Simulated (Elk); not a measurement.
## Band table of a virtual crystal with nuclear charges 26.76

```
cell (Å)
  0.0000 1.7275 1.7275
  1.7275 0.0000 1.7275
  1.7275 1.7275 0.0000
atom  nuclear charge  fractional position
  1  26.76  0.0000 0.0000 0.0000
```

This is a prototype cell at a chosen volume, and whether it is the ground state is a separate question.

Computed with Elk 11.2.3 (with local patches); functional LDA, scalar-relativistic. Settings: a Γ-centred 19×19×19 k mesh, Fermi–Dirac smearing of 0.082 eV, R·Kmax = 7.5, lmax = 8, sphere radii Z=26.76 2.13 bohr, no spin polarisation. Methods: all-electron APW+lo with Dirac cores.

This run: fcc structure.

Fractional nuclear charges stand for the mean of neighbouring elements (virtual-crystal approximation).

Spin polarisation is left out, though a magnetic state may lie lower. Elk's basis wasn't converged run by run.

Path points, in fractions of the reciprocal vectors: Γ (0.000, 0.000, 0.000), X (0.500, 0.000, 0.500), U (0.625, 0.250, 0.625), K (0.375, 0.375, 0.750), L (0.500, 0.500, 0.500), W (0.500, 0.250, 0.750). The distance column jumps between branches of the path. Levels in eV from the Fermi level; bands 4 to 9, counted from the lowest band of the run. The gap is zero.

```
# k(1/Å) point b4 b5 b6 b7 b8 b9
0.000 Γ -9.13 -1.92 -1.92 -1.92 -0.47 -0.47
0.260 - -8.85 -2.05 -1.83 -1.83 -0.59 -0.43
0.520 - -8.03 -2.41 -1.54 -1.54 -0.90 -0.30
0.779 - -6.81 -2.89 -1.25 -1.09 -1.09 -0.11
1.039 - -5.56 -3.41 -1.22 -0.52 -0.52 0.09
1.299 - -4.92 -3.85 -0.14 0.06 0.06 0.29
1.559 - -4.87 -4.13 0.44 0.54 0.54 1.71
1.819 X -4.91 -4.24 0.48 0.72 0.72 2.81
2.033 - -4.80 -4.16 0.13 0.37 0.68 3.58
2.247 - -4.48 -3.94 -0.78 0.09 0.57 5.04
2.462 U -4.04 -3.65 -1.59 -0.28 0.36 6.76
3.575 K -4.04 -3.65 -1.59 -0.28 0.36 6.76
3.816 - -3.56 -3.35 -2.26 -0.68 0.07 5.60
4.057 - -3.68 -2.84 -2.67 -0.96 -0.28 3.33
4.299 - -4.51 -2.82 -2.32 -1.10 -0.67 1.71
4.540 - -5.77 -2.75 -1.89 -1.07 -1.06 0.64
4.781 - -7.09 -2.52 -1.66 -1.41 -0.90 -0.05
5.022 - -8.18 -2.24 -1.69 -1.68 -0.71 -0.38
5.263 - -8.89 -2.01 -1.86 -1.85 -0.54 -0.46
5.504 Γ -9.13 -1.92 -1.92 -1.92 -0.47 -0.47
5.767 - -8.85 -2.02 -1.85 -1.85 -0.50 -0.50
6.029 - -8.02 -2.24 -1.69 -1.69 -0.53 -0.53
6.292 - -6.81 -2.39 -1.66 -1.66 -0.36 -0.36
6.554 - -5.64 -2.07 -1.78 -1.78 0.01 0.01
6.817 - -5.06 -1.91 -1.91 -0.95 0.35 0.35
7.079 L -4.95 -1.97 -1.97 -0.12 0.48 0.48
7.293 - -4.81 -2.09 -1.87 -0.87 0.47 1.44
7.508 - -4.43 -2.47 -1.60 -1.59 0.42 2.81
7.722 - -3.91 -2.98 -2.12 -1.17 0.38 4.33
7.936 - -3.43 -3.37 -2.48 -0.77 0.41 5.99
8.151 - -3.72 -2.96 -2.72 -0.60 0.60 7.70
8.365 W -3.82 -2.80 -2.80 -0.60 0.71 8.84
8.592 - -4.03 -3.43 -1.99 -0.38 0.72 6.95
8.820 - -4.44 -3.88 -1.02 0.02 0.72 5.19
9.047 - -4.78 -4.15 0.04 0.36 0.72 3.65
9.274 X -4.91 -4.24 0.48 0.72 0.72 2.81
```

The Elk run behind this took 31 s (wall time) on one thread of Arm Neoverse N1. Command: `OMP_NUM_THREADS=1 elk`. The host was shared with other jobs, which can slow a run.
